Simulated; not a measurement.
```yaml
crystal:
  lattice:
    - [0.00000, 2.58067, 2.58067]
    - [2.58067, 0.00000, 2.58067]
    - [2.58067, 2.58067, 0.00000]
  atoms:
    - { symbol: Al, position: [0.00000, 0.00000, 0.00000] }
    - { symbol: P, position: [0.25000, 0.25000, 0.25000] }
```

PBE, hard PAW set made for 700 eV, wave cutoff 700 eV, 4×4×4 mesh, fixed fractional positions. The pressure is 24.7 GPa and the gap on the mesh 1.16 eV.

(1) The cell is scaled evenly to 1.128 times its volume. What pressure and gap follow, and what mean bulk modulus do the two pressures imply?

Results:

(1) 7.7 GPa, gap 1.45 eV; B = −ΔP/Δln V ≈ 141 GPa over this range.

The cell is a model at fixed atoms and needn't be the relaxed known crystal. The mesh is coarse, so these values aren't converged.
